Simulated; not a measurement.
All numbers below come from DFT PBE, scalar-relativistic, plane waves, PAW. Cutoff 420 eV, Γ-centred meshes of about 0.25 Å⁻¹ or finer for metals and 0.3 Å⁻¹ for insulators (2π included), Gaussian smearing. Collinear spin where magnetic atoms keep a moment.

Temperature and zero-point effects are left out.

Two forms of LaNbF2 were relaxed alike.

1. (no moments)

```
CELL_PARAMETERS angstrom
4.38997 0.00000 0.00000
0.00000 3.66450 6.03513
0.00000 -3.66450 6.03513
ATOMIC_POSITIONS crystal
La 0.00000 0.55112 0.55112
La 0.00000 0.92677 0.92677
Nb 0.50000 0.34184 0.34184
Nb 0.00000 0.26289 0.26289
F 0.50000 0.97537 0.97537
F 0.00000 0.73960 0.73960
F 0.00000 0.91861 0.28380
F 0.00000 0.28380 0.91861
```

2. (ferromagnetic moments up to 1.0 μB)

```
CELL_PARAMETERS angstrom
2.05141 1.18438 5.55407
-2.05141 1.18438 5.55407
0.00000 -2.36877 5.55407
ATOMIC_POSITIONS crystal
La 0.00000 0.00000 0.00000
Nb 0.50000 0.50000 0.50000
F 0.36845 0.36845 0.36845
F 0.63155 0.63155 0.63155
```

**Question.** Which is lower in energy, and by how much?

**Answer.** Cell 1 is lower, by 164 meV/atom. Cell 1 has space group Amm2 (No. 38), 24.3 Å³/atom and no gap on its mesh; cell 2 has space group R-3m (No. 166), 20.2 Å³/atom and no gap. Counting F atoms around La and Nb (those within 1.25 times the shortest such distance or 1.15 times the sum of covalent radii; a plus sign parts nearer from farther groups; the shortest distance is added where it exceeds 1.18 times the sum of covalent radii; a slash parts the counts of unlike sites), cell 1 has La 3/3+2, Nb 2/6+9 from 3.9 Å and cell 2 has La 6, Nb 2. Their magnetic states differ too. The lower one is the more open, so pressure narrows the difference. Both come from trial cells of a structure search, whose lowest cell (P4/nmm, 16.4 Å³/atom) lies 0.50 eV/atom below the lower of the two.

A magnetic state wasn't ruled out in cells without spin, among them Amm2. Another magnetic order may lie lower. Cells relaxed within their symmetry can be saddle points. Some candidate types were left out of the draw beforehand, so a known form may be missing.

Timing: 3 of the runs behind this (PBE cell relaxation; inputs of 4 to 8 atoms) took 76 s to 4.6 min of wall time each, on one thread of Intel Xeon 6975P-C (Granite Rapids). Launch command: `dft run input.yaml --threads 1 --pin off --max-ram 2560MiB --backend cpu --events-out ev --progress --plain --runs-dir out`. The hosts were shared with other jobs. The program was a development build.
